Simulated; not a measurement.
# Ta started on a Zr site in cubic perovskite SrZrO3, 40 atoms, charge 0

All numbers come from an electronic-structure code (PAW, plane waves, no spin–orbit coupling) at the single k point (¼, ¼, ¼) without its symmetry partners. The atoms were relaxed with PBEsol in a fixed cell; other functionals are single points on those atoms unless said otherwise. The valence top and gap of the host come from its small cell on a dense mesh, with the band extrema sought between the mesh points, lined up by the mean potential, PBEsol gap 3.31 eV, HSE06 gap 4.90 eV.

Cell: a = 8.260 Å, b = 8.260 Å, c = 8.260 Å, α = 90.00°, β = 90.00°, γ = 90.00°.

Nearest atoms after relaxation, from the placed atom (for vacancies from the middle of the vacant sites): O at 2.03 Å, O at 2.03 Å, O at 2.04 Å, O at 2.04 Å, O at 2.04 Å, O at 2.04 Å, Sr at 3.40 Å, Sr at 3.40 Å.

Chemical potentials μ are those of reference phases of the elements at zero temperature by the same functional (the usual solids, diamond for C, grey Sn, and the molecules H2, N2, O2, F2, Cl2, Br2 and S8).

| functional | E(defect) − E(host) − Σ nμ + q·E_VBM (eV) | monopole (eV) | alignment (eV) | formation energy at E_F = VBM (eV) | moment (μB) | wall time, shared host |
| --- | --- | --- | --- | --- | --- | --- |
| PBEsol | 0.63 | 0.00 | 0.00 | 0.63 | 1.0 | 2.1 min on 7 threads of Neoverse-V2 (relaxation) |
| HSE06 | 1.21 | 0.00 | 0.00 | 1.21 | 1.0 | 3.8 min on 7 threads of Neoverse-V2 |

HSE06 one-electron levels near the gap (the ten most localised at most), from the host's valence top:

| level (eV) | spin | filling | atoms sharing it | element of the atom with most weight |
| --- | --- | --- | --- | --- |
| 4.15 | up | 1.00 | 5.8 | Ta |
| 5.09 | up | 0.00 | 12.0 | Ta |
| 5.12 | up | 0.00 | 13.4 | spread |

The charge may sit partly in a band of the host, at the cell's one k point and not at the band edge; then the formation energy is too high and the charge correction doesn't apply as it stands.

All elements are taken at their own reference at once; growth conditions shift these energies, within the limits that competing phases set.

The ideal cubic host may itself distort, and that gain is in these energies.

One k point and a cell of this size can leave errors of several tenths of an eV in such numbers.
